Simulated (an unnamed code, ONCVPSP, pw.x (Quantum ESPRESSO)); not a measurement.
## From atom to crystal: ONCV potential for scandium (Sc)

ONCVPSP 4.0.1 input, shortened (lines: element, Z, core and valence counts, functional; n l f; lmax; l rc ep ncon nbas qcut; lloc lpopt rc5 dvloc0; l nproj debl; icmod fcfact rcfact), PBEsol, scalar-relativistic:

```
  Sc 21.00    3    4  -116133      upf
    1    0    2.00
    2    0    2.00
    2    1    6.00
    3    0    2.00
    3    1    6.00
    3    2    1.00
    4    0    2.00
    2
    0    2.10    0.00    5    8    6.00
    1    1.70    0.00    4    8    8.00
    2    1.55    0.00    4    8    9.20
    2    5    1.55    0.00
    0    2    3.30
    1    1    2.50
    2    0    1.50
    0    0.00    0.00
```

Atomic tests: cutoffs needed: 33 Ha and 38 Ha (the cutoffs (Ha) at which the residual kinetic energy of the hardest occupied pseudo-wave falls to 1 and 0.1 mHa per electron); ghost test: no bound ghost flagged; GHOST(+) flagged for s at 262.8 eV; configuration tests: 1 of 4 tests not solved or not reliable.

Crystal test: sc Sc in pw.x 7.5, no spin, 11³ k-points, Fermi–Dirac smearing 0.01 Ry, cutoffs 90/360 Ry. The reference is all-electron LAPW (unnamed code) with the same functional, mesh and smearing; V0 and B0 come from Birch–Murnaghan fits to the pressures at five volumes. Errors are pseudo minus all-electron; Δ is the rms difference of the E(V) curves that follow from these fits, minima aligned, over ±6 % about the mean V0. Mesh and smearing are coarse, so the numbers serve the comparison and aren't converged zero-temperature values; the lattice is a test structure that the element need not adopt.

All-electron: a0 = 2.921 Å (V0 = 24.92 Å³/atom), B0 = 37.1 GPa.

How far does the potential miss the all-electron equation of state?

mean pressure error (GPa): +0.28; a0 (Å): 2.928; a0 error (%): +0.25; B0 error (%): -0.6; Δ (meV/atom): 1.5. Atomic configuration tests: 1 of 4 tests not solved or not reliable.

| V (Å³/atom) | P all-electron (GPa) | P pseudo (GPa) |
| --- | --- | --- |
| 23.652 | 2.09 | 2.40 |
| 24.275 | 1.01 | 1.30 |
| 24.897 | 0.03 | 0.31 |
| 25.519 | -0.85 | -0.59 |
| 26.142 | -1.66 | -1.41 |

At the middle volume, how do free energy and pressure move when the wave cutoff is lowered (ecutrho kept at four times it)?

| cutoff (Ry) | shift of F (meV/atom) | shift of P (GPa) |
| --- | --- | --- |
| 40 | +1118.3 | -18.54 |
| 54 | +187.2 | -6.23 |
| 72 | +5.5 | -0.42 |

The run at the middle volume (56 k-points, 8 iterations) took about 12 s on one core of a shared host (Intel(R) Xeon(R) 6975P-C, 192 threads, 756 GiB, load 146).
